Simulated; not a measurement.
## TlCoF₃, a known structure type with other elements, at an estimated volume

```
Co F Tl
1.0
     4.18349    0.00000    0.00000
     0.00000    4.18349    0.00000
     0.00000    0.00000    4.18349
Co F Tl
1 3 1
Direct
  0.00000 0.00000 0.00000
  0.50000 0.00000 0.00000
  0.00000 0.50000 0.00000
  0.00000 0.00000 0.50000
  0.50000 0.50000 0.50000
```

Level: PBE, with U_eff = 5.75 eV on Co d (all-electron-ortho-atomic projectors), collinear spin; 420 eV; 6×6×6 Γ-centred mesh; fermi-dirac occupations (width 0.1 eV); the program, fixed geometry.

Magnetic state (reached from a saved solution, and it need not be the lowest): Co1 up.

(1) What is the character of the valence top and the conduction bottom?

(2) What do density and ELF say about some of the short contacts?

(3) How large are the moments?

(4) Which element gives electrons and which takes them?

(5) What is the band gap?

(6) Is the cell too large or too small?

Origin: a known structure type with other elements, at an estimated volume, so it need not be a known compound. Caveats: no spin-orbit coupling, which can shift this gap by tenths of an eV; gaps of Fe, Co and Ni magnets come out low on these datasets.

Results:

(1) Within 0.7 eV of the edges, the states project mainly on F p (48 %) and Tl s (43 %) below the gap and on Co d (81 %) above it.

(2) Co–F at 2.09 Å: least valence density 0.38 e/Å³ and ELF 0.08 there. Tl–F at 2.96 Å: least valence density 0.10 e/Å³ and ELF 0.05 there, a closed-shell (ionic or weak) contact. These are pseudo-fields; inside the PAW spheres they differ from the all-electron ones.

(3) Co1 +2.83 μB of spin moment in Bader basins; net size 3.00 μB a cell.

(4) Bader charges in e: Tl +0.87, Co +1.53, F -0.80. In the mean Co gives up most and F takes most.

(5) The gap is 3.84 eV, indirect or between spins (the least direct gap found is 3.94 eV). A semilocal functional usually gives too small a gap.

(6) The pressure is 2.3 GPa (compression positive), so with the atoms held at these fractions the cell would first expand.

Run time: the run behind this (5 atoms in its input) took 2.5 min of wall time on one thread (processor not recorded). The command was `dft run input.yaml --threads 1 --pin off --max-ram 2560MiB --backend cpu --events-out ev --progress --plain --runs-dir out`. The program was a development build.
